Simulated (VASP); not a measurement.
CF4, in a box:

```
CELL_PARAMETERS angstrom
12.54301 0.00000 0.00000
0.00000 13.04301 0.00000
0.00000 0.00000 13.54301
ATOMIC_POSITIONS crystal
C 0.50000 0.50383 0.50000
F 0.41086 0.46978 0.45567
F 0.48034 0.52030 0.59630
F 0.57752 0.43330 0.49064
F 0.53129 0.59195 0.45739
```

Base run:

| Item | Value |
| --- | --- |
| Program | VASP 6.6.1 |
| Functional | PBE |
| Potentials or basis | VASP PAW PBE potentials, release 64 (C, F) |
| Cutoff | 400 eV |
| k mesh | 1 × 1 × 1 |
| Occupations | gaussian, width 0.01 eV |
| Spin | no spin polarisation |

Its results: gap between the frontier levels 9.93 eV; largest force 0.004 eV/Å.

Task: After a change of settings the same cell gave: gap between the frontier levels 9.76 eV; largest force 0.100 eV/Å. Which change was it?
A. functional from PBE to PBEsol
B. dispersion from none to D4
C. functional from PBE to rev-vdW-DF2
D. dispersion from none to D3

Result: C.

Caveats: the PAW data sets were made with another functional, which shifts forces and pressure a little (some runs).

Not every run made on this cell is shown here.

Timing: 11 timed runs behind this (inputs of 5 atoms) took 13 s to 8.3 min of wall time each (median 23 s), on 4 MPI ranks of Intel Xeon 6975P-C (Granite Rapids). Among them: PBE+D3 single point, 16 s; rev-vdW-DF2 single point, 4.9 min. This isn't a like-for-like benchmark. The hosts were shared with other jobs.
